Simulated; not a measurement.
Theory: DFT PBE, scalar-relativistic, plane waves, PAW, and for the lanthanide a 4f-in-core norm-conserving potential. Settings: cutoff 770 eV, Γ-centred meshes spaced at most about 0.3 Å⁻¹, and about 0.25 Å⁻¹ or finer for metals (2π included), Gaussian smearing. No spin polarisation in the final relaxations.

Temperature and zero-point effects are left out.

Compare these two cells of ErRu₂C, each relaxed at this level.

1.

```yaml
crystal:
  lattice:
    - [4.07754, 0.00000, 0.00000]
    - [-2.03877, 3.53125, 0.00000]
    - [0.00000, 0.00000, 4.64248]
  atoms:
    - { symbol: Er, position: [0.00000, 0.00000, 0.50000] }
    - { symbol: Ru, position: [0.33333, 0.66667, 0.00000] }
    - { symbol: Ru, position: [0.66667, 0.33333, 0.00000] }
    - { symbol: C, position: [0.00000, 0.00000, 0.00000] }
```

2.

```yaml
crystal:
  lattice:
    - [2.80863, 0.00000, 0.00000]
    - [0.00000, 2.80863, 0.00000]
    - [0.00000, 0.00000, 7.11471]
  atoms:
    - { symbol: Er, position: [0.50000, 0.50000, 0.00000] }
    - { symbol: Ru, position: [0.00000, 0.00000, 0.67405] }
    - { symbol: Ru, position: [0.00000, 0.00000, 0.32595] }
    - { symbol: C, position: [0.50000, 0.50000, 0.50000] }
```

Problem. Which would you expect to be lower, and how large is the difference?

Solution. Cell 1 is lower, by 0.37 eV/atom. Cell 1 has space group P6/mmm (No. 191), 16.7 Å³/atom and no gap on its mesh; cell 2 has space group P4/mmm (No. 123), 14.0 Å³/atom and no gap. Counting Er or Ru atoms around C (for each partner element, those within 1.25 times its shortest distance or 1.15 times the sum of covalent radii, where it is the nearest in units of that sum or under 1.3; a plus sign parts groups by distance over the sum of covalent radii), cell 1 has C 2+6 and cell 2 has C 8. The lower one is the more open, so pressure narrows the difference. Even the lower one lies +0.34 eV/atom against the reference forms of the elements (uncorrected), so neither is stable at this level. In cell 1, Er has 2 C at 2.32 Å, 12 Ru at 3.31 Å and 6 Er at 4.08 Å; Ru is surrounded by 3 C at 2.35 Å, 3 Ru at 2.35 Å and 6 Er at 3.31 Å; around C lie 2 Er at 2.32 Å and 6 Ru at 2.35 Å. In cell 2, Er is surrounded by 4 Er at 2.81 Å, 8 Ru at 3.05 Å, 2 C at 3.56 Å and 4 Er at 3.97 Å; around Ru lie 4 C at 2.34 Å, 1 Ru at 2.48 Å, 4 Ru at 2.81 Å and 4 Er at 3.05 Å; C is surrounded by 8 Ru at 2.34 Å and 4 C at 2.81 Å. Both come from invented guesses. A third cell relaxed alike, in Pmmm, lies 194 meV/atom below the lower of the two.

A magnetic state wasn't ruled out in cells without spin, among them P6/mmm. Cells relaxed within their symmetry can be saddle points.

The lanthanide is trivalent by construction, without f bands, f moments or other valences.

Run times: 3 of the runs behind this (PBE cell relaxation; inputs of 4 atoms) needed 3.4 to 15 min of wall time each, on one thread of Arm Neoverse N1. Launch command: `dft run input.yaml --threads 1 --pin off --max-ram 2560MiB --backend cpu --events-out ev --progress --plain --runs-dir out`. The hosts were shared, so the times are rough. The program was a development build.
